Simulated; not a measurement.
# Structure optimisation: niobium, hcp

Computed with DFT, RPBE, plane waves (420 eV) with PAW, scalar-relativistic. The PAW files were generated under PBE, with cores re-solved for the functional.

k-point mesh 12×12×7, Fermi-Dirac smearing 0.1 eV, no spin polarisation. Cell and atoms relax.

Starting structure:

```cif
data_structure
_symmetry_space_group_name_H-M 'P 1'
_symmetry_Int_Tables_number 1
_cell_length_a 2.9403
_cell_length_b 2.9403
_cell_length_c 4.8015
_cell_angle_alpha 90.000
_cell_angle_beta 90.000
_cell_angle_gamma 120.000
_cell_volume 35.95
loop_
_atom_site_label
_atom_site_type_symbol
_atom_site_fract_x
_atom_site_fract_y
_atom_site_fract_z
_atom_site_occupancy
Nb1 Nb 0.33333 0.66667 0.25000 1
Nb2 Nb 0.66667 0.33333 0.75000 1
```

Problem. What cell does the relaxation end in?

Solution. P6_3/mmc with a = 2.887 Å, c = 5.271 Å (c/a = 1.826); 19.03 Å³ per atom against 17.98 at the start (5.8 %).

Problem. How much energy does the relaxation gain?

Solution. 83.7 meV per atom.

Timing: the RPBE relaxation behind this (2 atoms in its input) took 3.9 s (wall time) on 2 threads of AMD EPYC 9R45 (Zen 5). The host was shared, so the time is rough. The program was a development build.
